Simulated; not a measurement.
## Structure search: one GaSb candidate

Method: DFT PBE, scalar-relativistic, plane waves, PAW. Cutoff 420 eV, Gaussian smearing, Γ-centred meshes. Cell and atoms relax first on a coarse mesh and then on a finer one. In between, the cell is made exact in the group found at 0.06 Å. In metals the finer mesh still leaves noise of several meV/atom or more. The steps can't lower the symmetry of their start. No spin polarisation.

A trial structure of GaSb was built thus: GeAs type (I4mm) distorted into a subgroup (Cm, No. 8) (largest shift (Å) 0.40). Its size is a rough estimate.

```cif
data_structure
_symmetry_space_group_name_H-M 'Cm'
_symmetry_Int_Tables_number 8
_cell_length_a 5.4356
_cell_length_b 5.6858
_cell_length_c 3.8981
_cell_angle_alpha 90.000
_cell_angle_beta 131.270
_cell_angle_gamma 90.000
_cell_volume 90.55
loop_
_atom_site_label
_atom_site_type_symbol
_atom_site_symmetry_multiplicity
_atom_site_Wyckoff_symbol
_atom_site_fract_x
_atom_site_fract_y
_atom_site_fract_z
_atom_site_occupancy
Ga1 Ga 2 a 0.97710 0.00000 0.88424 1
Sb1 Sb 2 a 0.43690 0.00000 0.94376 1
```

The zero of energy is the elements' standard structures at the same level; no fitted shifts are applied.

Q: What does it relax into?

A: The symmetry goes from Cm (No. 8) to I4mm (No. 107). The volume per atom grows by 16.5 %, from 22.6 to 26.4 Å³. The shortest distance goes from 2.35 Å (Ga–Sb) to 2.72 Å (Ga–Sb). The energy falls by about 0.32 eV/atom (the start's value is from the coarse mesh). Conventional cell: a = 3.872 Å, c = 7.034 Å. Ga is surrounded by 5 Sb at 2.72–2.85 Å; Sb is surrounded by 5 Ga at 2.72–2.85 Å.

```
CELL_PARAMETERS angstrom
-1.93623 1.93623 3.51719
1.93623 -1.93623 3.51719
1.93623 1.93623 -3.51719
ATOMIC_POSITIONS crystal
Ga 0.10031 0.10031 0.00000
Sb 0.48709 0.48709 0.00000
```

Q: Give its energy and gap.

A:

- Energy over the elements: +0.03 eV/atom
- Gap on the 20×20×20 mesh of the 2-atom cell: 0 eV (a metal)

The formation energy is too near zero to say whether this cell lies below the elements.

The last run used Gaussian smearing of 0.10 eV. The k mesh leaves some 4 meV/atom of noise in the energy of each metallic cell. These runs have no spin–orbit coupling, which can matter for Sb. A later test with randomly moved atoms came back to the same energy, though modes that don't fit the test's cell weren't probed. In all, the 3 runs took 100 s on 1 thread of AMD EPYC 9R45 96-Core Processor (Zen 5), on a shared host.
